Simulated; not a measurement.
Method: DFT PBE, scalar-relativistic, plane waves, PAW. Cutoff 420 eV, Γ-centred meshes of about 0.25 Å⁻¹ or finer for metals and 0.3 Å⁻¹ for insulators (2π included), Gaussian smearing. No spin polarisation.

These are static total energies at zero pressure.

Two relaxed structures of Ru₂Pt:

A.

```
Ru Pt
1.0
     1.37399   -7.14152    0.00000
     1.37399    7.14152    0.00000
     0.00000    0.00000    4.39403
Ru Pt
4 2
Direct
  0.94146 0.05854 0.75000
  0.28072 0.71928 0.75000
  0.05854 0.94146 0.25000
  0.71928 0.28072 0.25000
  0.38893 0.61108 0.25000
  0.61108 0.38893 0.75000
```

B.

```
Ru Pt
1.0
     2.72711    0.00000    0.00000
    -1.36356    2.36175    0.00000
     0.00000    0.00000    6.72691
Ru Pt
2 1
Direct
  0.66667 0.33333 0.65287
  0.33333 0.66667 0.34713
  0.00000 0.00000 0.00000
```

**Question.** Which is lower in energy, and by how much?

**Answer.** They are level within the accuracy (5 meV/atom apart, with B the lower in these runs). A has Ru and Pt ordered on hcp sites, space group Cmcm (No. 63), 14.4 Å³/atom and no gap on its mesh; B has Ru and Pt ordered on fcc sites, space group P-3m1 (No. 164), 14.4 Å³/atom and no gap. Counting all near atoms (those within 1.25 times the shortest distance at each site), A and B both have Ru 12, Pt 12. Both come from trial cells of a structure search, whose lowest cell (I4/mmm, 14.4 Å³/atom) lies 36 meV/atom below the lower of the two.

For metals, differences of a few meV/atom aren't resolved. Spin–orbit coupling, which can matter for Pt, is left out. Trial moments fell under 0.15 μB along the way in Cmcm and P-3m1; another start might hold them. Cells relaxed within their symmetry can be saddle points. Some types were kept out of the candidates beforehand, so the set may lack a known form.

Wall times with 3 to 6 atoms in the input, where recorded: PBE single point (2 runs), 1.9 to 13 s each; PBE cell relaxation (3 runs), 21 to 73 s each. They ran on one thread of AMD EPYC 9R45 (Zen 5). Launch command: `dft run input.yaml --threads 1 --pin off --max-ram 2560MiB --backend cpu --events-out ev --progress --plain --runs-dir out`. The times give a sense of scale, and aren't a controlled comparison. The hosts were shared with other jobs. The program was a development build.
